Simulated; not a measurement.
## MoW4: competing structures

Computed with an electronic-structure code, DFT PBE, scalar-relativistic, plane waves, PAW. Settings: cutoff 420 eV, Γ-centred meshes spaced at most about 0.3 Å⁻¹, and about 0.25 Å⁻¹ or finer for metals (2π included), Gaussian smearing. No spin polarisation.

Formation energies are uncorrected and refer to the elements' standard structures at the same level.

Temperature and zero-point effects are left out. The comparison covers the computed candidates alone. The k mesh leaves some 4 meV/atom of noise in the energy of each metallic cell. These runs have no spin–orbit coupling, which can matter for W.

Invented guesses were relaxed alike, and ends that match in structure were merged. ΔE counts from the first row. Coordination counts all near atoms (those within 1.25 times the shortest distance at each site; a plus sign parts nearer from farther groups). The ends were matched against large subsets of the Crystallography Open Database and the Materials Project, so a missing match doesn't prove that a structure is unreported.

| # | reached from | type and space group | atoms | Å³/atom | coordination | ΔE (meV/atom) | gap on mesh (eV) | in databases |
| --- | --- | --- | --- | --- | --- | --- | --- | --- |
| 1 | a cell proposed by chemical analogy | I4/m (No. 87) | 5 | 16.1 | Mo 8+6, W 8+6 | 0 | 0.00 | no match |
| 2 | a cell proposed by chemical analogy | I4/mmm (No. 139) | 5 | 16.1 | Mo 8+6, W 8+6 | 1 | 0.00 | no match |
| 3 | a cell proposed by chemical analogy | Fmmm (No. 69) | 5 | 16.1 | Mo 8+6, W 8+6 | 1 | 0.00 | no match |
| 4 | Mo and W ordered on bcc sites | R-3m (No. 166) | 5 | 16.1 | Mo 8+6, W 8+6 | 1 | 0.00 | no match |
| 5 | a cell proposed by chemical analogy | P4/nmm (No. 129) | 10 | 16.1 | Mo 8+6, W 8+6 | 1 | 0.00 | no match |
| 6 | Mo and W ordered on fcc sites | I4/m (No. 87) | 5 | 16.4 | Mo 4+8, W 4+8 | 376 | 0.00 | no match |
| 7 | Mo and W ordered on fcc sites | R-3m (No. 166) | 5 | 16.5 | Mo 6+6, W 12 | 405 | 0.00 | no match |

The first two are tied within the noise. The first: Space group I4/m (No. 87), tetragonal, a = 7.105 Å, c = 3.183 Å. Mo has 8 W at 2.75 Å, 4 W at 3.18 Å and 2 Mo at 3.18 Å; W is surrounded by 2 Mo at 2.75 Å, 6 W at 2.75 Å, 5 W at 3.18 Å and 1 Mo at 3.18 Å. Its energy over the elements is 0.00 eV/atom. The formation energy is too near zero to say whether this cell lies below the elements. An observed structure of this formula, if there is one, may be missing.

```
Mo W
1.0
    -3.55228    3.55228    1.59161
     3.55228   -3.55228    1.59161
     3.55228    3.55228   -1.59161
Mo W
1 4
Direct
  0.00000 0.00000 0.00000
  0.79983 0.59983 0.39966
  0.59983 0.20017 0.79999
  0.40017 0.79983 0.20001
  0.20017 0.40017 0.60034
```

The second: Space group I4/mmm (No. 139), tetragonal, a = 3.178 Å, c = 15.908 Å. Mo has 8 W at 2.75 Å, 4 Mo at 3.18 Å and 2 W at 3.18 Å; W on its first site is surrounded by 8 W at 2.75–2.76 Å, 5 W at 3.18–3.19 Å and 1 Mo at 3.18 Å; around W on its second site lie 4 Mo at 2.75 Å, 4 W at 2.75 Å and 6 W at 3.17–3.19 Å. Counting all near atoms, the first and the second both have Mo 8+6, W 8+6. Cells relaxed within their symmetry can be saddle points.

```cif
data_structure
_symmetry_space_group_name_H-M 'P 1'
_symmetry_Int_Tables_number 1
_cell_length_a 8.2654
_cell_length_b 8.2654
_cell_length_c 8.2654
_cell_angle_alpha 157.834
_cell_angle_beta 157.834
_cell_angle_gamma 31.549
_cell_volume 80.32
loop_
_atom_site_label
_atom_site_type_symbol
_atom_site_fract_x
_atom_site_fract_y
_atom_site_fract_z
_atom_site_occupancy
Mo1 Mo 0.00000 0.00000 0.00000 1
W1 W 0.19977 0.19977 0.00000 1
W2 W 0.80023 0.80023 0.00000 1
W3 W 0.40040 0.40040 0.00000 1
W4 W 0.59960 0.59960 0.00000 1
```
